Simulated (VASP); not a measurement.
# PbS: restarted molecular dynamics, 2 variants

PbS, Pnma (no. 62), 8 atoms in the cell. PBE, molecular dynamics; PAW potentials Pb, S (PBE set).

| Restart from | Temperature at the end (K) | The same without a restart (K) | Potential energy at the end (eV/atom) | The same without a restart (eV/atom) | Electronic steps in the first step after the restart | Time (s) |
|---|---|---|---|---|---|---|
| CONTCAR with velocities, WAVECAR read | 661.0 | 661.0 | -4.28209 | -4.28209 | 4 | 199 |
| CONTCAR with velocities, no WAVECAR | 661.0 | 661.0 | -4.28209 | -4.28209 | 15 | 193 |

Limits: 120 fs of 8 atoms are too short for converged averages; the cell is only 4.2 Å across, so each atom moves in step with near copies of itself.

## Input of the first row

INCAR.step1:
```
SYSTEM = PbS
GGA = PE ; PREC = Normal
ENCUT = 260 ; EDIFF = 1E-6
NELMIN = 4 ; NELM = 60
ALGO = Normal ; LREAL = Auto
LASPH = .True. ; ISMEAR = 0
SIGMA = 0.05 ; ISYM = 0
LWAVE = .True. ; LCHARG = .False.
IBRION = 0 ; NSW = 30
POTIM = 2.0 ; TEBEG = 1000
ISIF = 2 ; RANDOM_SEED = 45857 0 0
MDALGO = 1 ; ANDERSEN_PROB = 0.0
KPAR = 2
```

INCAR.step2, as INCAR.step1 but for:
```
- LWAVE = .True.
+ LWAVE = .False.
```

KPOINTS:
```
k-points
0
Gamma
  2 3 2
```

POSCAR.step1:
```
PbS
1.0
    8.4331939300      0.0000000000      0.0000000000
    0.0000000000      4.2305071600      0.0000000000
    0.0000000000      0.0000000000      5.9824948000
Pb S
4 4
Direct
    0.3762350600      0.2500000000      0.2500887600
    0.8762350600      0.2500000000      0.2499112400
    0.6237649400      0.7500000000      0.7499112400
    0.1237649400      0.7500000000      0.7500887600
    0.6252436600      0.7500000000      0.2509490300
    0.1252436600      0.7500000000      0.2490509700
    0.3747563400      0.2500000000      0.7490509700
    0.8747563400      0.2500000000      0.7509490300
```

Commands (each step's output is kept before the next begins):
```
cat potpaw_PBE.64/Pb/POTCAR potpaw_PBE.64/S/POTCAR > POTCAR
cp INCAR.step1 INCAR
cp POSCAR.step1 POSCAR
mpirun -np 2 vasp_std > vasp.out
cp CONTCAR POSCAR
cp INCAR.step2 INCAR
mpirun -np 2 vasp_std > vasp.out
```

Changes of the last row against the first:
```
(step 1)
- LWAVE = True
+ LWAVE = False
```

VASP 6.6.1 took 199 s on 2 cores (Intel Xeon Platinum 8375C @ 2.90GHz (Ice Lake)), a shared host.
